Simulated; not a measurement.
Method: DFT PBE, scalar-relativistic, plane waves, PAW. Cutoff 420 eV, Γ-centred meshes of about 0.25 Å⁻¹ or finer for metals and 0.3 Å⁻¹ for insulators (2π included), Gaussian smearing. These runs have no spin polarisation.

A search over trial structures of AlRuN gave this relaxed cell.

```yaml
crystal:
  lattice:
    - [2.88639, 0.00000, 0.00000]
    - [-1.44320, 2.49969, 0.00000]
    - [0.00000, 0.00000, 9.08102]
  atoms:
    - { symbol: Al, position: [0.33333, 0.66667, 0.25287] }
    - { symbol: Al, position: [0.66667, 0.33333, 0.75287] }
    - { symbol: Ru, position: [0.00000, 0.00000, 0.97394] }
    - { symbol: Ru, position: [0.00000, 0.00000, 0.47394] }
    - { symbol: N, position: [0.66667, 0.33333, 0.11783] }
    - { symbol: N, position: [0.33333, 0.66667, 0.61783] }
```

**Question.** Does it survive phonon and random-displacement tests?

**Answer.** As far as tested, yes. The phonons on a 3×3×1 q mesh of the computed 6-atom cell show no imaginary mode. After random moves of the atoms it relaxes back. The optical modes at Γ run from 104 to 559 cm⁻¹ without the long-range field that lifts LO modes in polar insulators. Around Al lie 3 N at 2.07 Å, 3 Ru at 2.61 Å, 6 Al at 2.89 Å and 3 Ru at 3.03 Å; Ru is surrounded by 3 N at 2.12 Å, 3 Al at 2.61 Å, 6 Ru at 2.89 Å and 3 Al at 3.03 Å; N has 3 Al at 2.07 Å and 3 Ru at 2.12 Å.

Wall time of the runs, where recorded: PBE cell relaxation (6 atoms), 35 s on one thread; PBE phonon run, 4.1 min on 3 threads. They ran on Intel Xeon 6975P-C (Granite Rapids). Launch command of the longer: `dft run input.yaml --threads 3 --pin off --max-ram 7680MiB --backend cpu --events-out ev --progress --plain --runs-dir out`. This isn't a like-for-like benchmark. The hosts were shared, so the times are rough. The program was a development build.
